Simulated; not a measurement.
## Trial structures of GaAs3: starts and ends

Computed with DFT PBE, scalar-relativistic, plane waves, PAW. All cells share a 420 eV cutoff and Γ-centred k meshes spaced at most about 0.3 Å⁻¹ (about 0.25 or finer for metals, 2π included). No spin polarisation in the final relaxations.

Each guess was relaxed in cell and atoms at zero pressure, within the symmetry of its start. All energies are static (0 K, no zero-point motion). Coordination counts As atoms around Ga (those within 1.25 times the shortest such distance or 1.15 times the sum of covalent radii, 1.27 where that leaves under three; a plus sign parts nearer from farther groups; the shortest distance is added where it exceeds 1.18 times the sum of covalent radii).

```
guess    made from  start group  V start (Å³/atom)             end group  V end (Å³/atom)  coordination at the end  gap on mesh (eV)  E over the lowest end (meV/atom)
    1    V3Ni type        Pm-3n               21.8           Pm-3n (A15)             19.5         Ga 12 from 3.0 Å                 0                               373
    2  random cell         P4mm               25.8                     ?                ?                        ?                 ?                                 ?
    3   TiIr3 type        Pm-3m               22.5  Pm-3m (Cu3Au (L1_2))             19.5         Ga 12 from 3.0 Å                 0                               271
    4  random cell        Pm-3m               25.7          Pm-3m (ReO3)             30.8                     Ga 6                 0                               866
    5    Ag3O type        P-31m               19.4                 P-31m             22.9                     Ga 6                 0                                 0
```

Guess 2 as it starts:

```cif
data_structure
_symmetry_space_group_name_H-M 'P4mm'
_symmetry_Int_Tables_number 99
_cell_length_a 4.4101
_cell_length_b 4.4101
_cell_length_c 5.2974
_cell_angle_alpha 90.000
_cell_angle_beta 90.000
_cell_angle_gamma 90.000
_cell_volume 103.03
loop_
_atom_site_label
_atom_site_type_symbol
_atom_site_symmetry_multiplicity
_atom_site_Wyckoff_symbol
_atom_site_fract_x
_atom_site_fract_y
_atom_site_fract_z
_atom_site_occupancy
Ga1 Ga 1 a 0.00000 0.00000 0.46682 1
As1 As 2 c 0.50000 0.00000 0.08890 1
As2 As 1 b 0.50000 0.50000 0.40880 1
```

Problem. Fill in the missing row: what does this guess relax into, and where does it rank?

Solution. It ends in space group P4mm (No. 99), with a = 4.644 Å, c = 3.810 Å, 20.5 Å³/atom and no gap. It lies 185 meV/atom over the lowest end, above guess 5 and below guess 3. Counting As atoms around Ga, this end has Ga 4+4 and the lowest (guess 5) has Ga 6. The lowest (guess 5) holds As–As pairs (shortest 2.48 Å); in this end the shortest As–As distance is 2.64 Å, near bonding range too.

Space group P4mm (No. 99). a = 4.644 Å, b = 4.644 Å, c = 3.810 Å, α = 90.00°, β = 90.00°, γ = 90.00°
| atom | site | symmetry | x | y | z |
| --- | --- | --- | --- | --- | --- |
| Ga | 1a | 4mm | 0.0000 | 0.0000 | 0.6424 |
| As | 2c | 2mm. | 0.5000 | 0.0000 | 0.0263 |
| As | 1b | 4mm | 0.5000 | 0.5000 | 0.3584 |

Energies over the elements count from the elements' standard structures at the same level, with no fitted energy shifts.

Problem. Is the lowest end bound against the elements?

Solution. No: its formation energy is +0.06 eV/atom. It can't be a ground state, since the elements alone are lower.

Weakly bound directions are ill-defined at this level, which has no dispersion term (P4mm), and this can change margins and order among such cells. The reference form of As is held partly by dispersion forces, which this level lacks. Cells relaxed within their symmetry can be saddle points. A lower structure may well exist outside this small set. Some types were kept out of the candidates beforehand, so the set may lack a known form.

Cost: 5 of the runs behind this (PBE cell relaxation; inputs of 4 to 8 atoms) needed 33 s to 7 min of wall time each (median 2 min), on one thread of Intel Xeon Platinum 8259CL (Skylake/Cascade Lake). Launch command: `dft run input.yaml --threads 1 --pin off --max-ram 2560MiB --backend cpu --events-out ev --progress --plain --runs-dir out`. The hosts were shared, and the program was a development build.
